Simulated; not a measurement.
Stability checks on a candidate for Ta₃Rh

The structure comes from a generated guess, relaxed at this level; another structure or a mixture of phases may lie lower.

Computed with DFT PBE, scalar-relativistic, plane waves, PAW. Settings of the last relaxation (4-atom cell): 420 eV, 10×10×14 k points, Gaussian smearing of 0.10 eV, no spin polarisation.

```yaml
crystal:
  lattice:
    - [4.54169, 0.00000, 0.00000]
    - [0.00000, 4.54169, 0.00000]
    - [0.00000, 0.00000, 3.30834]
  atoms:
    - { symbol: Ta, position: [0.00000, 0.50000, 0.50000] }
    - { symbol: Ta, position: [0.50000, 0.00000, 0.50000] }
    - { symbol: Ta, position: [0.50000, 0.50000, 0.00000] }
    - { symbol: Rh, position: [0.00000, 0.00000, 0.00000] }
```

Energies over the elements count from the elements' standard structures at the same level, with no fitted energy shifts.

**Question.** These tests were run: energy against the elements; random kick, then relaxation without symmetry; phonons at Γ. What do they show?

**Answer.**

```tsv
test	result
energy against the elements	−0.24 eV/atom
random kick, then relaxation without symmetry	returns
phonons at Γ	lowest optical mode 107 cm⁻¹
```

It fails none of these tests. Other phases of the system weren't compared here, so this isn't yet thermodynamic stability. Phonons away from Γ weren't computed.

These runs have no spin–orbit coupling, which can matter for Ta. The kick test ran on a coarse mesh. The run for the phonons used a 10×10×14 k mesh and Fermi–Dirac smearing of 0.15 eV.

Wall time of the runs, where recorded: PBE single point (2 runs, 4 atoms), 1.7 to 10 s each; PBE cell relaxation (2 runs, 4 atoms), 20 to 68 s each; PBE phonon run, 12 min. They ran on one thread of Intel Xeon Platinum 8375C (Ice Lake). Launch command: `dft run input.yaml --threads 1 --pin off --max-ram 2560MiB --backend cpu --events-out ev --progress --plain --runs-dir out`. Each time covers all that its run computed. The hosts were shared, so the times are rough. The program was a development build.
